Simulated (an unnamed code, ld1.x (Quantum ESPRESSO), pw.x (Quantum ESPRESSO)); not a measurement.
# From atom to crystal: TM potential for aluminium (Al)

Al (Z = 13), norm-conserving Troullier–Martins (Kleinman–Bylander form), made with ld1.x (Quantum ESPRESSO) 7.5 (PBE, scalar-relativistic). Core [Ne], reference 3s1.75 3p1.25. Waves: 3s (bound): rc 1.70 bohr; 3p (bound): rc 1.85 bohr; 3d channel at 0.05 Ry: rc 1.95 bohr. Local part: all-electron potential smoothed inside 1.80 bohr (lloc = -1). Core correction: Bessel-smoothed model core, default radius (core density twice the valence density).

Atomic tests: cutoffs needed: 10 Ry and 30 Ry (the cutoffs (Ry, on a coarse ladder) from which the occupation-weighted sum of valence levels, in a spherical-Bessel basis at the reference potential, stays within 10 and 1 mRy of its value at 400 Ry); ghost test: no extra level below or beside the all-electron valence levels (s, p, d, f tested) (spherical-Bessel basis up to 400 Ry, 20 bohr box); largest excitation error: +15 meV (all-electron minus pseudo) for 3s1 3p0, out of 7 test configurations.

Crystal test: bcc Al in pw.x 7.5, no spin, 14³ k-points, Fermi–Dirac smearing 0.01 Ry, cutoffs 50/200 Ry. The reference is all-electron LAPW (unnamed code) with the same functional, mesh and smearing; V0 and B0 come from Birch–Murnaghan fits to the pressures at five volumes. Errors are pseudo minus all-electron; Δ is the rms difference of the E(V) curves that follow from these fits, minima aligned, over ±6 % about the mean V0. Mesh and smearing are coarse, so the numbers serve the comparison and aren't converged zero-temperature values; the lattice is a test structure that the element need not adopt.

```csv
V (Å³/atom),P all-electron (GPa),P pseudo (GPa)
16.098,4.02,3.25
16.521,1.91,1.21
16.945,0.07,-0.58
17.369,-1.53,-2.14
17.792,-2.94,-3.50
```

All-electron: a0 = 3.237 Å (V0 = 16.96 Å³/atom), B0 = 68.4 GPa.

Pseudopotential: mean pressure error (GPa): -0.66; a0 (Å): 3.227; a0 error (%): -0.32; B0 error (%): +1.2; Δ (meV/atom): 2.4.

Task: At the middle volume, how do free energy and pressure move when the wave cutoff is lowered (ecutrho kept at four times it)?

Result:

```tsv
cutoff (Ry)	shift of F (meV/atom)	shift of P (GPa)
22	+38.2	-0.55
30	+6.2	-0.28
40	+1.8	+0.07
```

Input at the middle volume:

```
&control
  calculation='scf', prefix='x', pseudo_dir='./', outdir='./tmp', tstress=.true., disk_io='low'
/
&system
  ibrav=0, nat=1, ntyp=1, ecutwfc=50, ecutrho=200, nbnd=8,
  occupations='smearing', smearing='fd', degauss=0.01
/
&electrons
  conv_thr=1e-09, mixing_beta=0.4, electron_maxstep=70
/
ATOMIC_SPECIES
Al 1.0 Al.UPF
CELL_PARAMETERS angstrom
  -1.61805716 1.61805716 1.61805716
  1.61805716 -1.61805716 1.61805716
  1.61805716 1.61805716 -1.61805716
ATOMIC_POSITIONS crystal
Al 0.0000 0.0000 0.0000
K_POINTS automatic
14 14 14 0 0 0
```

```bash
pw.x < Al.scf.in > Al.scf.out
```

Lines of the output:

```
Message from routine setup:
     using ibrav=0 with symmetry is DISCOURAGED, use correct ibrav instead
     lattice parameter (alat)  =       5.2961  a.u.
     unit-cell volume          =     114.3505 (a.u.)^3
     number of electrons       =         3.00
     number of Kohn-Sham states=            8
     kinetic-energy cutoff     =      50.0000  Ry
     charge density cutoff     =     200.0000  Ry
     scf convergence threshold =      1.0E-09
     Exchange-correlation= PBE
     number of k points=   104  Fermi-Dirac smearing, width (Ry)=  0.0100
     iteration #  1     ecut=    50.00 Ry     beta= 0.40
     total energy              =      -9.11344869 Ry
     estimated scf accuracy    <       0.00459960 Ry
     iteration #  2     ecut=    50.00 Ry     beta= 0.40
     total energy              =      -9.11280149 Ry
     estimated scf accuracy    <       0.00143652 Ry
     iteration #  3     ecut=    50.00 Ry     beta= 0.40
     total energy              =      -9.11286725 Ry
     estimated scf accuracy    <       0.00000123 Ry
     iteration #  4     ecut=    50.00 Ry     beta= 0.40
     total energy              =      -9.11286791 Ry
     estimated scf accuracy    <       0.00000001 Ry
     iteration #  5     ecut=    50.00 Ry     beta= 0.40
     the Fermi energy is     7.6442 ev
!    total energy              =      -9.11286792 Ry
     estimated scf accuracy    <          7.7E-10 Ry
     smearing contrib. (-TS)   =      -0.00173685 Ry
     The total energy is F=E-TS. E is the sum of the following terms:
     one-electron contribution =       2.90307391 Ry
     hartree contribution      =       0.00453188 Ry
     xc contribution           =      -6.66287081 Ry
     ewald contribution        =      -5.35586604 Ry
     convergence has been achieved in   5 iterations
          total   stress  (Ry/bohr**3)                   (kbar)     P=       -5.79
```

The run at the middle volume (104 k-points, 5 iterations) took about 5.1 s on one core of a shared host (Neoverse-V1, 32 threads, 247 GiB, load 21).
